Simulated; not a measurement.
An input (plane waves, PAW) for PaAs2 (UAs2-type structure) that has something wrong with it:

```yaml
crystal:
  lattice:
    - [4.0190277839, 0.0, 0.0]
    - [0.0, 4.0190277839, 0.0]
    - [0.0, 0.0, 8.1420518519]
  atoms:
    - { symbol: Pa, position: [0.5, 0.0, 0.2803749015], spin: 1.0 }
    - { symbol: Pa, position: [0.0, 0.5, 0.7196250985], spin: 1.0 }
    - { symbol: As, position: [0.5, 0.0, 0.6413740131] }
    - { symbol: As, position: [0.0, 0.5, 0.3586259869] }
    - { symbol: As, position: [0.0, 0.0, 0.0] }
    - { symbol: As, position: [0.5, 0.5, 0.0] }
basis:
  ecutwfc: 420
  ecutrho_ratio: 4
kpoints:
  mp_grid: { grid: [8, 8, 4] }
hamiltonian:
  xc: pbe
scf:
  occupations: { method: gaussian, width: 0.05 }
  conv_thr: 400
  max_iter: 50
output:
  forces: true
  stress: true
magnetization:
  spin_polarized: true
```

Launched as:
```sh
dft run input.yaml --threads 4 --pin off --max-ram 8192MiB --backend cpu --events-out ev --progress --plain --runs-dir out
```

Task: What is wrong with it?

Result: A keyword of another program. Against the sound input: scf.conv_thr: 400 (the cap on iterations is only a precaution).

What the program printed:

```
Error: YAML parse error: error: line 22 column 3: unknown field `conv_thr`, expected one of max_iter, algorithm, n_extra_bands, self_checks, convergence, lower_state_search, omitted_lower_state_checks, lower_solution_reach, mixing, occupations, eigensolver, initial_density, exx
  --> <input>:22:3
   |
```

The input was refused before any iteration. Cost: 0.02 s on 4 threads of Arm Neoverse V2, with other jobs on the host, peak memory 0.022 GiB. The run before the change (PBE, 420 eV, 8×8×4 mesh) gave:

| run | P (GPa) | gap on the mesh (eV) | cell moment (μB) | largest force component (eV/Å) |
| --- | --- | --- | --- | --- |
| sound | 0.0 | metal | 0.00 | 0.008 |

The two runs also differ in their start: the sound one had the moments 0.05, 0.05, 0.00, 0.00, 0.00, 0.00 μB typed, and went on from the state of an earlier run.

The start was a prototype's sites filled with these elements; the Crystallography Open Database holds the compound in this structure.
